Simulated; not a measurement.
# Relaxing manganese (fcc)

Theory: DFT, LDA (PW92), plane waves (420 eV) with PAW, scalar-relativistic. (PAW data from PBE, frozen cores regenerated.)

k-point mesh 15×15×15, Fermi-Dirac smearing 0.05 eV, starting moments 3.00 μB. Cell and atoms relax.

Starting structure:

```yaml
crystal:
  lattice:
    - [0.0, 1.8043883278, 1.8043883278]
    - [1.8043883278, 0.0, 1.8043883278]
    - [1.8043883278, 1.8043883278, 0.0]
  atoms:
    - { symbol: Mn, position: [0.0, 0.0, 0.0], spin: 3.0 }
hamiltonian:
  xc: lda
  pseudopotentials:
    kind: paw
    paw:
      Mn: "pseudopotentials/Mn.paw"
basis:
  ecutwfc: 420
  fft_grid_basis: typed
kpoints:
  mp_grid: { grid: [15, 15, 15], shift: [0, 0, 0] }
magnetization:
  spin_polarized: true
scf:
  occupations: { method: fermi_dirac, width: 0.05 }
relax:
  max_steps: 60
  f_tol: 0.01
  cell: {}
```

Task: What cell does the relaxation end in?

Result: Fm-3m with a = 3.428 Å; 10.07 Å³ per atom against 11.75 at the start (-14.3 %).

Task: How much energy does the relaxation gain?

Result: 217.8 meV per atom.

Path of the relaxation (the plane waves are chosen anew near the end, which can shift the energy a little):

```tsv
step	E − E(final) (meV/atom)	V (Å³/atom)	P (GPa)	max force (eV/Å)
0	217.79	11.750	-36.25	0.000
1	8.38	10.375	-9.06	0.000
2	0.33	9.986	3.02	0.000
3	-0.45	10.081	-0.15	0.000
4	-0.46	10.076	0.00	0.000
5	0.00	10.076	-0.06	0.000
6	0.00	10.075	0.00	0.000
7	0.00	10.075	0.00	0.000
```

Task: Which magnetic state does it end in?

Result: non-magnetic.

Cost: the run behind this took 21 s (wall time) on 2 threads (processor not recorded). The program was a development build.
